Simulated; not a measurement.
The calculation used DFT PBE, scalar-relativistic, plane waves, PAW. All cells share a 420 eV cutoff and Γ-centred k meshes spaced at most about 0.3 Å⁻¹ (about 0.25 or finer for metals, 2π included). Collinear spin in cells that started with moments and kept them past the coarse steps, no spin elsewhere.

All energies are static (0 K, no zero-point motion). All come from trial cells, and lower structures may exist.

Problem. Order these relaxed structures of SiF by energy, lowest first, with the energy over the lowest of them.
1. Space group P-6m2 (No. 187), hexagonal, a = 2.702 Å, c = 3.873 Å. Si is surrounded by 6 F at 2.49 Å and 6 Si at 2.70 Å; F is surrounded by 6 Si at 2.49 Å and 6 F at 2.70 Å (long against covalent radii, as for large ions).
2. Space group Pm-3m (No. 221), cubic, a = 3.030 Å. Around Si lie 8 F at 2.62 Å and 6 Si at 3.03 Å; F is surrounded by 8 Si at 2.62 Å and 6 F at 3.03 Å (long against covalent radii, as for large ions).
3. Space group Pmma (No. 51), orthorhombic, a = 4.821 Å, b = 2.527 Å, c = 5.634 Å. Si is surrounded by 2 F at 1.90 Å and 4 Si at 2.44–2.53 Å; around F lie 2 Si at 1.90 Å.
4. Space group Fm-3m (No. 225), cubic, a = 5.035 Å. Around Si lie 6 F at 2.52 Å (long against covalent radii, as for large ions); F is surrounded by 6 Si at 2.52 Å (long against covalent radii, as for large ions).

Solution. 3 (0 meV/atom), 1 (438 meV/atom), 2 (955 meV/atom), 4 (982 meV/atom). Forms: 3 Pmma; 1 P-6m2; 2 caesium chloride type, Pm-3m; 4 rock salt type, Fm-3m. Counting F atoms around Si (those within 1.25 times the shortest such distance or 1.15 times the sum of covalent radii; the shortest distance is added where it exceeds 1.18 times the sum of covalent radii): cell 3 has Si 2; cell 1 has Si 6 from 2.5 Å; cell 2 has Si 8 from 2.6 Å; cell 4 has Si 6 from 2.5 Å. Cell 3 holds Si–Si nets (shortest 2.44 Å) (bonds between like non-metal atoms; other contacts aren't counted).

No dispersion correction is applied, so the spacing and binding between layers, chains or molecules are poorly described (Pmma), and this can change margins and order among such cells. In P-6m2, Fm-3m an odd number of electrons in the primitive cell allows no gap without spin; a larger cell or a magnetic state could open one. Cells relaxed within their symmetry can be saddle points. Some candidate types were left out of the draw beforehand, so a known form may be missing.

Cost: 4 of the runs behind this (PBE cell relaxation; inputs of 2 to 4 atoms) took 15 s to 4.2 min of wall time each, on one thread of Arm Neoverse V2. Launch command: `dft run input.yaml --threads 1 --pin off --max-ram 2560MiB --backend cpu --events-out ev --progress --plain --runs-dir out`. The hosts were shared with other jobs. The program was a development build.
